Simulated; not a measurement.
Level of theory: DFT PBE, scalar-relativistic, plane waves, PAW, and for the lanthanide a 4f-in-core norm-conserving potential. All cells share a 770 eV cutoff and Γ-centred k meshes spaced at most about 0.3 Å⁻¹ (about 0.25 or finer for metals, 2π included). No spin polarisation.

The zero of energy is the elements' standard structures at the same level; no fitted shifts are applied.

Temperature and zero-point effects are left out. Only the structures computed here compete, so a lower one can exist. The reference form of As is held partly by dispersion forces, which this level lacks.

A search for SrErAs3 gave 4 distinct relaxed structures. Coordination counts As atoms around Er and Sr (those within 1.25 times the shortest such distance or 1.15 times the sum of covalent radii, 1.27 where that leaves under three; the shortest distance is added where it exceeds 1.18 times the sum of covalent radii). Cells relaxed within their symmetry can be saddle points.

Task: What is the best candidate for SrErAs3?

Result: The one with space group R-3m (No. 166), reached from: random cell. It has a = 6.368 Å, c = 12.711 Å, 29.8 Å³/atom, no gap on the mesh. Sr is surrounded by 6 As at 3.18 Å; Er is surrounded by 6 As at 2.80 Å; As is surrounded by 2 Er at 2.80 Å, 4 As at 3.18 Å and 2 Sr at 3.18 Å. Its energy over the elements is −0.71 eV/atom. Whether it is stable depends on the other phases of the system, which aren't compared here. An observed structure of this formula, if there is one, may be missing.

```xyz
5
Lattice="3.1840 1.8383 4.2369 -3.1840 1.8383 4.2369 0.0000 -3.6766 4.2369" Properties=species:S:1:pos:R:3 pbc="T T T"
Sr    0.0000    0.0000    6.3554
Er    0.0000    0.0000    0.0000
As    0.0000   -1.8383    2.1185
As    1.5920    0.9191    2.1185
As   -1.5920    0.9191    2.1185
```

Task: How much higher is the P6/mmm structure with 36.6 Å³/atom and coordination Sr 6, Er 12 from 4.3 Å (reached from: random cell)?

Result: 1.32 eV/atom. It has no gap on its mesh.

Task: How much higher is the Pm-3m structure with 30.7 Å³/atom and coordination Sr 12 from 3.8 Å, Er 6 (reached from: RbCuBr3 type (Pm-3m))?

Result: 259 meV/atom. It has the cubic perovskite type. It has no gap on its mesh.

Some types were kept out of the candidates beforehand, so the set may lack a known form.

The lanthanide is trivalent by construction, without f bands, f moments or other valences. The reference runs of the other elements, and any phases without the lanthanide, used 420 eV, which shifts energies against them by under 10 meV/atom. The lanthanide's reference is the lowest of its hcp, dhcp and fcc cells.
